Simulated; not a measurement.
All numbers below come from an electronic-structure code, DFT PBE, scalar-relativistic, plane waves, PAW. All cells share a 420 eV cutoff and Γ-centred k meshes spaced about 0.3 Å⁻¹ or finer (0.25 for metals, 2π included). No spin polarisation in the final relaxations.

All energies are static (0 K, no zero-point motion). All come from trial cells, and lower structures may exist.

**Question.** These unrelaxed guesses for ScGa₅ are each relaxed within their symmetry. Order them by the energy at which they end, lowest first.
A.

```xyz
6
Lattice="4.3839 0.0000 0.0000 -2.1919 3.7966 0.0000 0.0000 0.0000 7.3386" Properties=species:S:1:pos:R:3 pbc="T T T"
Sc    0.0000    0.0000    3.6693
Ga    0.0000    2.5310    5.5483
Ga    2.1919    1.2655    5.5483
Ga    2.1919    1.2655    1.7903
Ga    0.0000    2.5310    1.7903
Ga    0.0000    0.0000    0.0000
```

B.

```xyz
6
Lattice="4.2000 0.0000 0.0000 0.0000 4.2000 0.0000 0.0000 0.0000 6.0200" Properties=species:S:1:pos:R:3 pbc="T T T"
Sc    0.0000    0.0000    0.0000
Ga    2.1000    0.0000    4.2742
Ga    2.1000    0.0000    1.7458
Ga    0.0000    2.1000    4.2742
Ga    0.0000    2.1000    1.7458
Ga    2.1000    2.1000    0.0000
```

C.

```xyz
6
Lattice="2.0600 -6.2500 0.0000 2.0600 6.2500 0.0000 0.0000 0.0000 4.1200" Properties=species:S:1:pos:R:3 pbc="T T T"
Sc    0.0000    0.0000    0.0000
Ga    2.0600    0.0000    2.0600
Ga    2.0600    2.0837    0.0000
Ga    2.0600   -4.1662    2.0600
Ga    2.0600   -2.0838    0.0000
Ga    2.0600    4.1663    2.0600
```

D.

```xyz
12
Lattice="5.1400 0.0000 0.0000 -2.5700 4.4514 0.0000 0.0000 0.0000 9.2900" Properties=species:S:1:pos:R:3 pbc="T T T"
Sc    0.0000    2.9676    2.3225
Sc    2.5700    1.4838    6.9675
Ga    0.0000    0.0000    2.3225
Ga    3.4284    0.0000    4.6450
Ga   -1.7142    2.9691    4.6450
Ga    1.7142    2.9691    0.0000
Ga    0.0000    0.0000    6.9675
Ga    0.8558    1.4823    4.6450
Ga   -0.8558    1.4823    0.0000
Ga    1.7116    0.0000    0.0000
Ga    0.0000    2.9676    6.9675
Ga    2.5700    1.4838    2.3225
```

**Answer.** B (ends in P4/mmm, 0 meV/atom), A (ends in P6/mmm, 14 meV/atom), C (ends in Cmmm, 28 meV/atom), D (ends in P6_322, 67 meV/atom).

The k mesh leaves some 4 meV/atom of noise in the energy of each metallic cell. Cells relaxed within their symmetry can be saddle points. Some candidate types were left out of the draw beforehand, so a known form may be missing.

Cost: 8 of the runs behind this (PBE cell relaxation; inputs of 6 to 12 atoms) took 25 s to 7.5 min of wall time each (median 78 s), on one thread of Arm Neoverse V2. Launch command: `dft run input.yaml --threads 1 --pin off --max-ram 2560MiB --backend cpu --events-out ev --progress --plain --runs-dir out`. The hosts were shared, and the program was a development build.
